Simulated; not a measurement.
The calculation used DFT PBE, scalar-relativistic, plane waves, PAW. All cells share a 420 eV cutoff and Γ-centred k meshes spaced at most about 0.3 Å⁻¹ (about 0.25 or finer for metals, 2π included). No spin polarisation.

Temperature and zero-point effects are left out.

Compare these two cells of ZrGe₄Mo, each relaxed at this level.

A.

```cif
data_structure
_symmetry_space_group_name_H-M 'P-6m2'
_symmetry_Int_Tables_number 187
_cell_length_a 3.0977
_cell_length_b 3.0977
_cell_length_c 12.9874
_cell_angle_alpha 90.000
_cell_angle_beta 90.000
_cell_angle_gamma 120.000
_cell_volume 107.92
loop_
_atom_site_label
_atom_site_type_symbol
_atom_site_symmetry_multiplicity
_atom_site_Wyckoff_symbol
_atom_site_fract_x
_atom_site_fract_y
_atom_site_fract_z
_atom_site_occupancy
Zr1 Zr 1 f 0.66667 0.33333 0.50000 1
Ge1 Ge 2 h 0.33333 0.66667 0.67714 1
Ge2 Ge 2 g 0.00000 0.00000 0.84958 1
Mo1 Mo 1 e 0.66667 0.33333 0.00000 1
```

B.

```cif
data_structure
_symmetry_space_group_name_H-M 'F-43m'
_symmetry_Int_Tables_number 216
_cell_length_a 7.5555
_cell_length_b 7.5555
_cell_length_c 7.5555
_cell_angle_alpha 90.000
_cell_angle_beta 90.000
_cell_angle_gamma 90.000
_cell_volume 431.30
loop_
_atom_site_label
_atom_site_type_symbol
_atom_site_symmetry_multiplicity
_atom_site_Wyckoff_symbol
_atom_site_fract_x
_atom_site_fract_y
_atom_site_fract_z
_atom_site_occupancy
Zr1 Zr 4 a 0.00000 0.00000 0.00000 1
Ge1 Ge 16 e 0.12460 0.37540 0.87540 1
Mo1 Mo 4 c 0.25000 0.25000 0.25000 1
```

Question: Which is lower in energy, and by how much?

Answer: A is lower, by 0.39 eV/atom. A has space group P-6m2 (No. 187), 18.0 Å³/atom and no gap on its mesh; B has space group F-43m (No. 216), 18.0 Å³/atom and no gap. Counting Ge atoms around Mo and Zr (those within 1.25 times the shortest such distance or 1.15 times the sum of covalent radii, 1.27 where that leaves under three), A has Zr 6, Mo 6 and B has Zr 12, Mo 12. Both come from invented guesses. The lowest form computed isn't among them: it has space group P-3m1 (No. 164), 18.0 Å³/atom and lies 12 meV/atom below the best shown.

Cells relaxed within their symmetry can be saddle points. Some structure types and database cells were kept out of the candidates from the start, so a known form may be missing.
